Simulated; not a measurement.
# How long does this run take?

```yaml
crystal:
  lattice:
    - [4.833039, -6.737158, 0.0]
    - [4.833039, 6.737158, 0.0]
    - [0.0, 0.0, 3.959288]
  atoms:
    - { symbol: La, position: [0.7873087429, 0.7873087429, 0.5] }
    - { symbol: La, position: [0.6378843263, 0.3621156737, 0.0] }
    - { symbol: La, position: [0.2126912571, 0.2126912571, 0.5] }
    - { symbol: La, position: [0.3621156737, 0.6378843263, 0.0] }
    - { symbol: C, position: [0.0, 0.5, 0.5] }
    - { symbol: C, position: [0.5, 0.0, 0.5] }
    - { symbol: "N", position: [0.3445786322, 0.3445786322, 0.0] }
    - { symbol: "N", position: [0.6554213678, 0.6554213678, 0.0] }
    - { symbol: "N", position: [0.1503028258, 0.5047629465, 0.5] }
    - { symbol: "N", position: [0.8496971742, 0.4952370535, 0.5] }
    - { symbol: "N", position: [0.4952370535, 0.8496971742, 0.5] }
    - { symbol: "N", position: [0.5047629465, 0.1503028258, 0.5] }
    - { symbol: Cl, position: [0.1217578736, 0.8782421264, 0.0] }
    - { symbol: Cl, position: [0.8782421264, 0.1217578736, 0.0] }
kpoints:
  mp_grid: { grid: [4, 4, 7] }
scf:
  occupations: { method: fermi_dirac, width: 0.02 }
hamiltonian:
  xc: pbe
  pseudopotentials: { kind: paw }
output:
  forces: true
  stress: true
  populations: true
  efg:
    quadrupole_moments_barn: { La: 0.206, "N": 0.02044, Cl: -0.08112 }
    contact_densities: true
basis:
  ecutwfc: 300
```

```sh
dft run input.yaml --threads 1 --pin off --max-ram 2560MiB --backend cpu --events-out ev --progress --plain --runs-dir out
```

It runs on 1 thread of Arm Neoverse V1 (aarch64; 8 cores open to the job, memory cap 2.5 GiB, no GPU), a shared host with a load of 0.6 a core.

Question: Estimate the wall time and the peak memory.

Answer: About 38 s of wall time (38 s of CPU time) and 0.61 GiB. The run holds 96 valence electrons in 62 bands, about 3029 plane waves a k-point and 28 irreducible k-points, and took 8 SCF iterations. Times on a shared host vary by tens of per cent.
